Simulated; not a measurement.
All numbers below come from an electronic-structure code, DFT PBE, scalar-relativistic, plane waves, PAW. All cells share a 420 eV cutoff and Γ-centred k meshes spaced about 0.3 Å⁻¹ or finer (0.25 for metals, 2π included). No spin polarisation.

This relaxed Sr2Al2O cell comes from a structure search over trial cells.

```
Sr Al O
1.0
     7.90384    0.00000    0.00000
     0.00000    4.34000    0.00000
    -2.43723    0.00000    7.91774
Sr Al O
4 4 2
Direct
  0.14042 0.50000 0.80151
  0.55301 0.00000 0.80335
  0.85958 0.50000 0.19849
  0.44699 0.00000 0.19665
  0.84185 0.00000 0.52428
  0.32540 0.50000 0.46433
  0.15815 0.00000 0.47572
  0.67459 0.50000 0.53567
  0.71036 0.00000 0.09652
  0.28964 0.00000 0.90348
```

Problem. Is it a true minimum?

Solution. As far as tested, yes. The phonons on a 2×1×1 q mesh of the computed 10-atom cell show no imaginary mode. (Phonon run: 8×4×4 k mesh, Gaussian smearing of 0.10 eV.) After random moves of the atoms it relaxes back. The optical modes at Γ run from 70 to 371 cm⁻¹. Around Sr on its first site lie 2 O at 2.50 Å, 6 Al at 3.50–3.69 Å and 4 Sr at 3.91–4.08 Å; Sr on its second site is surrounded by 2 O at 2.38–2.46 Å, 6 Al at 3.44–3.70 Å, 1 Sr at 3.60 Å and 4 Sr at 3.91–4.08 Å; around Al on its first site lie 3 Al at 2.56–2.65 Å; O has 4 Sr at 2.38–2.50 Å; 1 more site not described.

Phonons of metals hang on the k mesh and the smearing.

Wall times, where recorded: PBE cell relaxation (10 atoms), 4.9 min on one thread; PBE phonon run, 6.7 min on 3 threads. They ran on AMD EPYC 9R45 (Zen 5). Launch command of the longer: `dft run input.yaml --threads 3 --pin off --max-ram 7680MiB --backend cpu --events-out ev --progress --plain --runs-dir out`. This isn't a like-for-like benchmark. The hosts were shared, so the times are rough. The program was a development build.
